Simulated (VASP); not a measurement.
# B9H2N9: single point with PBE+D3(BJ)

The system is B9H2N9, a slab with vacuum.

```xyz
20
Lattice="7.5300 0.0000 0.0000 -3.7650 6.5212 0.0000 0.0000 0.0000 12.0000" Properties=species:S:1:pos:R:3 pbc="T T T"
B     0.0209    0.0503    0.5516
B    -1.2292    2.2432    0.9968
B    -2.4491    4.4158    1.1779
B     2.5217    0.1101    1.0406
B     1.2711    2.2433    0.9967
B     0.0209    4.4288    1.0273
B     5.0502    0.1101    1.0406
B     3.7859    2.2641    1.1228
B     2.4909    4.4158    1.1778
N     1.2877    0.8176    0.9245
N     0.0209    2.9888    0.9756
N    -1.2351    5.1626    1.0687
N     3.7859    0.8234    1.1076
N     2.5258    2.9903    1.1199
N     1.2769    5.1626    1.0686
N     6.2842    0.8176    0.9246
N     5.0460    2.9903    1.1200
N     3.7859    5.1797    1.4070
H     3.7858    5.5189    2.3817
H     3.7859    6.1987   -0.6203
```

The cell was built by a generator and needn't be a form met in nature.

```yaml
Program: VASP 6.6.1
Task: single point
Functional: PBE
Dispersion: D3(BJ)
Potentials_or_basis: VASP PAW PBE potentials, release 64 (B, N, H)
Cutoff: 520 eV
k_mesh: 2 × 2 × 1
Occupations: gaussian, width 0.05 eV
Spin: no spin polarisation
```

The largest force is 0.027 eV/Å, the band gap on the k mesh is 3.70 eV, direct and the dispersion energy per atom is -0.075 eV.

Forces in eV/Å, atoms in the order of the input:
```
B    0.000 -0.008  0.001
B    0.001 -0.011  0.002
B    0.006 -0.001 -0.011
B   -0.006  0.001  0.001
B   -0.002 -0.012  0.002
B   -0.001 -0.007  0.000
B    0.005  0.000  0.000
B    0.000  0.000  0.001
B   -0.002 -0.001 -0.009
N    0.003  0.003 -0.004
N    0.000  0.011  0.001
N   -0.004  0.006  0.002
N    0.001  0.000  0.002
N    0.004  0.001  0.001
N    0.003  0.006  0.003
N   -0.002  0.004 -0.005
N   -0.004  0.002  0.001
N    0.000 -0.001  0.027
H    0.000  0.007 -0.005
H    0.000  0.000 -0.011
```

Levels at points of the mesh, in eV from the valence-band top:
| k point | band 35 | band 36 | band 37 | band 38 | band 39 | band 40 |
| --- | --- | --- | --- | --- | --- | --- |
| (0.00, 0.00, 0.00) | -1.52 | -0.29 | -0.19 | 4.05 | 4.14 | 4.41 |
| (0.50, 0.00, 0.00) | -1.48 | -1.04 | -0.24 | 4.11 | 4.38 | 4.80 |
| (0.00, 0.50, 0.00) | -1.42 | -1.24 | 0.00 | 3.70 | 4.70 | 4.73 |
| (0.50, 0.50, 0.00) | -1.48 | -1.04 | -0.24 | 4.11 | 4.38 | 4.80 |

Run time: 3.2 min on 1 thread of Intel(R) Xeon(R) 6975P-C (Granite Rapids) (shared host), peak memory 0.59 GiB.

Caveat: the k mesh is coarse (spacing up to 0.48 Å⁻¹), so the values aren't converged. As with any semilocal functional, this PBE gap is likely too small.
